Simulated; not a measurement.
# LaCoO3 (perovskite): zero-pressure volume and bulk modulus with revPBE

An exercise on one series of results from a longer session: the logs are not shown, and one member is left open.

Method: DFT revPBE with U = 3.3 eV on Co 3d, scalar-relativistic, plane waves, PAW.

1 further run of the same task is left out (set aside as unsound or not needed).

### The structure to begin with

The structure is cubic, space group Pm-3m (No. 221). The conventional cell has a = 3.820 Å, b = 3.820 Å, c = 3.820 Å, α = 90.00°, β = 90.00°, γ = 90.00°. Around La (site symmetry m-3m) lie 12 O at 2.70 Å. Co (site symmetry m-3m) is surrounded by 6 O at 1.91 Å. Around O (site symmetry 4/mmm) lie 2 Co at 1.91 Å and 4 La at 2.70 Å.

Coordinates:

```cif
data_structure
_symmetry_space_group_name_H-M 'P 1'
_symmetry_Int_Tables_number 1
_cell_length_a 3.8200
_cell_length_b 3.8200
_cell_length_c 3.8200
_cell_angle_alpha 90.000
_cell_angle_beta 90.000
_cell_angle_gamma 90.000
_cell_volume 55.74
loop_
_atom_site_label
_atom_site_type_symbol
_atom_site_fract_x
_atom_site_fract_y
_atom_site_fract_z
_atom_site_occupancy
La1 La 0.00000 0.00000 0.00000 1
Co1 Co 0.50000 0.50000 0.50000 1
O1 O 0.00000 0.50000 0.50000 1
O2 O 0.50000 0.50000 0.00000 1
O3 O 0.50000 0.00000 0.50000 1
```

This cell comes from an earlier session at PBE+U (U_eff = 3.3 eV on Co 3d): 11.149 Å³/atom at -0.07 GPa, on a 6×6×6 mesh, gap on the mesh 0.64 eV, no moment left.

The first run:

input.yaml

```yaml
crystal:
  lattice:
    - [3.820000731, 0.0, 0.0]
    - [0.0, 3.820000731, 0.0]
    - [0.0, 0.0, 3.820000731]
  atoms:
    - { symbol: La, position: [0.0, 0.0, 0.0] }
    - { symbol: Co, position: [0.5, 0.5, 0.5], spin: 0.05 }
    - { symbol: O, position: [0.0, 0.5, 0.5] }
    - { symbol: O, position: [0.5, 0.5, 0.0] }
    - { symbol: O, position: [0.5, 0.0, 0.5] }
basis:
  ecutwfc: 420
  ecutrho_ratio: 4
kpoints:
  mp_grid: { grid: [6, 6, 6] }
hamiltonian:
  xc: revpbe
  hubbard: { sites: [{ species: Co, l: d, u_eff: 3.3 }] }
scf:
  occupations: { method: gaussian, width: 0.05 }
  lower_state_search: "off"
output:
  forces: true
  stress: true
  eigenvalues: true
  populations: true
  hubbard: { sites: [{ species: La, l: f }, { species: Co, l: d }] }
magnetization:
  spin_polarized: true
checkpoint:
  read: start.run
  write: ck
  compress: false
  write_wavefunctions: false
  write_every: 100000
```

start.run holds the state of a PBE+U run on this cell.

On the command line:

```
$ dft run input.yaml --threads 8 --pin off --max-ram 12288MiB --backend cpu --events-out ev --progress --plain --runs-dir out
```

Among the steps run: At the given cell; Stepping to 11.416 Å³/atom; Stepping to 11.361 Å³/atom; Volume × 0.98 of the new zero; Volume × 1.02 of the new zero; Volume × 0.96 of the new zero; Volume × 1.04 of the new zero.

One table of the session follows, with a row left open; its other results are not shown here.

It belongs to the step «Energy and pressure against volume». 

| volume (Å³/atom) | energy (meV/atom) | pressure (GPa) |
| --- | --- | --- |
| 10.907 | 11.27 | 8.18 |
| 11.134 | 2.81 | 3.86 |
| 11.361 | 0.00 | 0.00 |
| 11.588 | ? | ? |
| 11.816 | 9.74 | -6.55 |

Q: Estimate the row for volume (Å³/atom) = 11.588 from the others.

Worked estimate for «energy (meV/atom)». A straight line through the neighbours (11.361, 0.00) and (11.816, 9.74) gives 0.00 + (9.74 − 0.00) × (11.588 − 11.361) / (11.816 − 11.361) = 4.86; a parabola fitted to 3 rows on both sides gives 2.30.

As computed: energy (meV/atom): 2.55; pressure (GPa): -3.45. In «energy (meV/atom)» the line misses by +2.31 and the parabola by -0.25.

To keep in mind: Warnings in the runs' records: seeded moment not kept.

Wall times with 5 atoms in the input, where recorded: PBE+U single point, 1.5 s; revPBE+U single point (7 runs), 1.4 to 1.9 s each. They ran on 8 threads of Arm Neoverse V2. This isn't a like-for-like benchmark. The hosts were shared, so the times are rough. The program was a development build.
